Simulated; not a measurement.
A run on BP built on the rocksalt prototype left the output below. Cell and atoms come from a relaxation with r2SCAN.

The cell given to it:
```
B P
1.0
     0.00000    2.15542    2.15542
     2.15542    0.00000    2.15542
     2.15542    2.15542    0.00000
B P
1 1
Direct
  0.00000 0.00000 0.00000
  0.50000 0.50000 0.50000
```

What the program printed (shortened):
```
scf.n_extra_bands = 4 over 4 filled bands (N_el = 8.0): the run solves 8 bands
Pseudopotential: B, paw, valence charge 3, recommended cutoff 420 eV (normal)
Pseudopotential: P, paw, valence charge 5, recommended cutoff 420 eV (normal)
Functional definition: HSE06
Crystal: 2 atoms, lattice volume = 20.028 Å³
Basis set: ecut = 420 eV, 387 PW (Γ)
Symmetry: 48 space group operations
Space group: Fm-3m (ITA 225)
k-points: 29 of 512
preconditioner: auto → none  [metal: Δε(μ)=0.043 eV  σ=0.020 eV  ℏωp=23.5 eV]
[warm-up without exact exchange]
SCF 1 converged in 6 iterations: F = -910.285842 eV  dr2 = 8.59e-11
[exact exchange on]
Exchange kernel: α = 0.2500, screened, ω = 0.2079 Å⁻¹, Wigner–Seitz truncation, v(0) = 1046.6967 eV·Å³, q-mesh 8×8×8
SCF 2 stopped early in 5 iterations: F = -910.597238 eV  dr2 = 1.90e-6
hybrid outer 1: dexx = +3.489e-3 eV, tail = 6.17e-6 eV
SCF 3 converged in 3 iterations: F = -910.597265 eV  dr2 = 4.09e-9
hybrid outer 2: dexx = +2.705e-7 eV, tail = 8.56e-9 eV, Δε = 3.66e-3 eV
Free energy (F): -910.597265 eV
Internal energy: -910.595522 eV  (E = F + TS)
E sigma→0 (E₀):  -910.596393 eV
Entropy (-TS):   -0.001743 eV (-0.872 meV/atom)
Fermi energy:    11.785516 eV
--- Per-component energies (eV) ---
  E_band       = 33.828654
  E_kinetic    = 118.809511
  E_local      = -21.191165
  E_nonlocal   = 44.209662
  E_hartree    = 4.707984
  E_xc         = -77.202934
  E_vxc        = -81.329288
  E_exx        = -13.059007
  E_paw        = -651.826445
  E_vpaw       = -9.967871
  E_ewald      = -314.954919
  E_core_change = -0.088209
  E_smearing   = -0.001743
--- Forces (eV/Å), atoms counted from 1 ---
  atom   1  B       0.00000      0.00000      0.00000
  atom   2  P       0.00000      0.00000      0.00000
--- Stress (GPa, compression-positive) ---
       -3.804267       0.000000       0.000000
        0.000000      -3.804267       0.000000
        0.000000       0.000000      -3.804267
  P = ⅓ Tr σ = -3.8043 GPa (-38.043 kbar)
--- Band table (eV; the first three rows and the last of 29) ---
  k-point 0: bands = [-7.1827, 11.7856, 11.7856, 11.7856, 19.3589, 20.4429, 20.4429, 20.4429]
  k-point 1: bands = [-6.8160, 9.6544, 11.7097, 11.7097, 19.3010, 19.3981, 19.3981, 21.1321]
  k-point 2: bands = [-5.7234, 5.8310, 11.6864, 11.6864, 16.6640, 16.6640, 18.4944, 20.6005]
  k-point 28: bands = [0.7223, 3.2749, 3.5134, 3.5134, 16.0884, 17.2172, 22.0330, 22.0330]
```

Task: Write the input file that gave this output.

Result:
```yaml
crystal:
  # lattice and atoms as above
kpoints:
  mp_grid: { grid: [8, 8, 8] }
hamiltonian:
  xc: hse06
scf:
  occupations: { method: fermi_dirac, width: 0.02 }
  n_extra_bands: 4
output:
  forces: true
  stress: true
  eigenvalues: true
```
The exchange loop and the term E_exx show exact exchange. A single point prints forces and stress when the output block asks for them. Keys that only write grids to files are left aside. This is the file that was run; thresholds and some counts can't be read off the log exactly.

With HSE06 the bands overlap by 4.67 eV (counted from 1, band 4 peaks at k = (0, 1/8, -1/4) and band 5 bottoms out at X): no gap. (A hybrid can keep a metallic filling that it started from; no other start was tried.)

Run as `dft run input.yaml --threads 2 --pin off --max-ram 2211MiB --backend cpu --events-out ev --progress --plain --runs-dir out`. Wall time 9.1 s on 2 threads of Intel(R) Xeon(R) Platinum 8488C (Sapphire Rapids), with other jobs on the host; peak host memory 0.98 GiB.

Values at 0 K without nuclear motion; spin polarisation is off, and the phase may be a hypothetical one.

The program warns that its thresholds are loose for a hybrid's stress.

The meshes of the hybrids are coarse, so their gaps aren't converged to the digits shown.
